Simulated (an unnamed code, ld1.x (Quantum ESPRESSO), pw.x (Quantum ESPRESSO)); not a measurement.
# rhenium (Re): does the ultrasoft potential hold in the solid?

ld1.x (Quantum ESPRESSO) 7.5 input, shortened:

```
&input
   title='Re', zed=75., rel=1, dft='PBE', iswitch=3,
   config='[Xe] 4f14 5d5 6s2 6p0'
 /
 &inputp
   pseudotype=3, tm=.true., lloc=-2, rcloc=3.10,
   nlcc=.true.
 /
6
6S  1  0   2.00   0.00  2.58  2.74  0.0
6S  1  0   0.00   0.55  2.58  2.74  0.0
6P  2  1   0.00   0.00  2.15  2.90  0.0
6P  2  1   0.00   3.30  2.15  2.90  0.0
5D  3  2   5.00   0.00  1.65  2.20  0.0
5D  3  2   0.00   1.90  1.65  2.20  0.0
 &test
   configts(1)='5d5 6s2 6p0'
 /
```

Crystal test: fcc Re in pw.x 7.5, no spin, 14³ k-points, Fermi–Dirac smearing 0.01 Ry, cutoffs 45/600 Ry. The reference is all-electron LAPW (unnamed code) with the same functional, mesh and smearing; V0 and B0 come from Birch–Murnaghan fits to the pressures at five volumes. Errors are pseudo minus all-electron; Δ is the rms difference of the E(V) curves that follow from these fits, minima aligned, over ±6 % about the mean V0. Mesh and smearing are coarse, so the numbers serve the comparison and aren't converged zero-temperature values; the lattice is a test structure that the element need not adopt.

| V (Å³/atom) | P all-electron (GPa) | P pseudo (GPa) |
| --- | --- | --- |
| 14.246 | 21.20 | 45.01 |
| 14.621 | 10.13 | 31.27 |
| 14.996 | 0.45 | 19.28 |
| 15.371 | -8.00 | 8.82 |
| 15.746 | -15.36 | -0.32 |

All-electron: a0 = 3.916 Å (V0 = 15.01 Å³/atom), B0 = 359.1 GPa.

Pseudopotential: mean pressure error (GPa): +19.13; a0 (Å): 3.978; a0 error (%): +1.57; B0 error (%): +0.3; Δ (meV/atom): 57.0. The largest radius (3.10 bohr) exceeds half the bond length (2.62 bohr), so the spheres overlap, which is one possible source of error among others. This is a poor potential for the solid.

Problem. At the middle volume, how do free energy and pressure move when the wave cutoff is lowered (ecutrho held at 600 Ry)?

Solution.

```
cutoff (Ry)  shift of F (meV/atom)  shift of P (GPa)
         20                 +163.9             +2.35
         27                  +88.6             -1.04
         36                   +4.2             -0.46
```

The run at the middle volume (104 k-points, 8 iterations) took about 12 s on one core of a shared host (Neoverse-V1, 64 threads, 251 GiB, load 37).
